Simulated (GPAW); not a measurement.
Runs of GPAW 26.7.0 on HgO. It takes space group Pm-3m (No. 221, cubic). The conventional cell has a = 3.381 Å, b = 3.381 Å, c = 3.381 Å, α = 90.00°, β = 90.00°, γ = 90.00°. Around Hg (site symmetry m-3m) lie 8 O at 2.93 Å. Around O (site symmetry m-3m) lie 8 Hg at 2.93 Å. The cell was built by a generator and needn't be a form met in nature.

```tsv
level	gap on the mesh (eV)	pressure (GPa)	relaxed volume (Å³/atom)
BLYP+D3(BJ)	none	-0.1	13.77
BLYP	none	0.0	(b)
BLYP+D3	none	-0.1	13.93
BLYP+D3(BJ)+ATM	none	0.0	13.83
BLYP+D3(op)	none	-0.1	(a)
BLYP+D3M(BJ)	none	0.0	13.75
```

Alike in all rows: task relaxation of cell and atoms; potentials or basis PAW data sets generated in the run's folder for this functional, pw; no spin polarisation; cell relaxed; k mesh 8 × 8 × 8; cutoff (eV) 800; smearing fermi-dirac 0.05 eV.

Fill in the values left out.

(a) 14.04; (b) 14.67.

Caveats: the real-space grid changes only in steps as the cell moves; the volume moved by over 15 % at a fixed basis, so the end points are rough; pairwise dispersion overbinds metals, which lowers pressure and volume (some runs).

A k mesh can miss the band edges, and the runs leave out spin-orbit coupling on Hg.

A gap of «none» marks a metal or a gap under the smearing width.

Time and hardware: 6 timed runs behind this (inputs of 2 atoms) took 61 to 78 s of wall time each (median 65 s), on one thread of Arm Neoverse V2. Among them: BLYP+D3 cell relaxation, 61 s; BLYP+D3(BJ) cell relaxation, 64 s; BLYP cell relaxation, 78 s. This isn't a like-for-like benchmark. The hosts were shared with other jobs.
